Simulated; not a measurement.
Four rocksalt compounds that share partners, relaxed with r2SCAN; the fourth is withheld. Calculated for a static, non-magnetic cell.

```tsv
solid	a (Å)
YAs	5.826
YSb	6.210
LaAs	6.204
```

Q: If bond lengths are sums of radii, what lattice constant follows for LaSb?

A: a(LaSb) ≈ a(YSb) + a(LaAs) − a(YAs) = 6.210 + 6.204 − 5.826 = 6.588 Å. The relaxed cell has 6.563 Å, -0.4 % from the sum: the rule holds well here.

Q: How much does a change of partner add, in either pair?

A: YAs → YSb: +0.384 Å, and LaAs → LaSb: +0.359 Å; YAs → LaAs: +0.378 Å, and YSb → LaSb: +0.353 Å. Fixed radii would make each pair equal; they differ by 0.025 Å.

Where bands overlap the cell is a metal at that level, and these k meshes limit energies, forces and stress. Overlaps of a few tenths of an eV in semilocal functionals can be an artefact that a hybrid or GW lifts.

Run times: 12 timed runs behind this (inputs of 2 atoms) took 0.87 to 12 s of wall time each (median 4.1 s), on 2 threads of Arm Neoverse N1 or Intel Xeon 6975P-C (Granite Rapids), where recorded. Some hosts were shared, so the times are rough. The program was a development build.
